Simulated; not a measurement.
Si vacancy in LuSi2Pt2

All numbers are calculated (PBEsol, no spin polarisation, no spin-orbit coupling; PAW set soft_2, 420 eV, k-mesh 3×3×3), not measured.

The relaxed host crystal (no gap at this level of theory):

```cif
data_structure
_symmetry_space_group_name_H-M 'P 1'
_symmetry_Int_Tables_number 1
_cell_length_a 5.6856
_cell_length_b 5.6856
_cell_length_c 5.6856
_cell_angle_alpha 137.674
_cell_angle_beta 137.674
_cell_angle_gamma 61.402
_cell_volume 82.39
loop_
_atom_site_label
_atom_site_type_symbol
_atom_site_fract_x
_atom_site_fract_y
_atom_site_fract_z
_atom_site_occupancy
Lu1 Lu 0.00000 0.00000 0.00000 1
Pt1 Pt 0.75000 0.25000 0.50000 1
Pt2 Pt 0.25000 0.75000 0.50000 1
Si1 Si 0.38365 0.38365 0.00000 1
Si2 Si 0.61635 0.61635 0.00000 1
```

Supercell of 25 atoms, rows of the matrix [[0,-1,-2],[1,-1,1],[-2,0,-1]] times the cell vectors; Si vacancy at (0.384, 0.384, 0.000) in fractions of the cell above. Atoms are relaxed at the host's cell, from a start shaken by 0.05 Å near the defect.

Problem. How does the lattice relax around the defect?

Solution. Distances from the empty Si site (Å), by shell of the perfect crystal:

| shell | perfect crystal | relaxed, charge 0 |
| --- | --- | --- |
| 1 Si | 2.28 | 2.08 |
| 4 Pt | 2.43 | 2.35 |
| 4 Lu | 3.12 | 3.13 |

| charge | gap of the cell on the mesh (eV) |
| --- | --- |
| 0 | 0.00 |

Formation energy of the neutral defect: 2.08 eV, taking atoms from and to the elements' standard states (no corrections for gases), so it belongs to those chemical potentials alone.

Relaxed cell at charge 0:

```
LuSi2Pt2 V_Si charge 0
1.0
    -6.1579   -2.0526    4.8887
    -2.0526    6.1579   -4.8887
     2.0526   -6.1579   -4.8887
Lu Pt Si
5 10 9
Direct
  0.3994 0.6001 0.8004
  0.9966 0.9989 0.9991
  0.1992 0.7990 0.4019
  0.8018 0.2015 0.6018
  0.5995 0.4016 0.1993
  0.6966 0.0524 0.1558
  0.3000 0.4389 0.3485
  0.4984 0.2471 0.7381
  0.1022 0.6581 0.9555
  0.8993 0.8503 0.5505
  0.4959 0.7550 0.2524
  0.1084 0.1483 0.4478
  0.3024 0.9552 0.8592
  0.8991 0.3504 0.0503
  0.6901 0.5382 0.6393
  0.9994 0.6160 0.6182
  0.2011 0.4176 0.0181
  0.7991 0.8178 0.2162
  0.5973 0.0159 0.8163
  0.3994 0.0040 0.2045
  0.0034 0.3820 0.3857
  0.2032 0.1854 0.7818
  0.7951 0.5816 0.9780
  0.5955 0.7777 0.5821
```

Caveats: small supercell, so energies and levels can be off by tenths of an eV; one random start near the defect, so other minima are possible.

Wall times, where recorded: PBEsol single point (25 atoms), 4.2 s; PBEsol cell relaxation (2 runs, 5 atoms), 7.6 to 12 s each; PBEsol relaxation (24 atoms), 1.7 min. They ran on 8 threads of Intel Xeon Platinum 8488C (Sapphire Rapids). Launch command: `dft run input.yaml --threads 8 --pin off --max-ram 14336MiB --backend cpu --events-out ev --progress --plain --runs-dir out`. This isn't a like-for-like benchmark. The machines were shared, so the times are rough. The program was a development build.
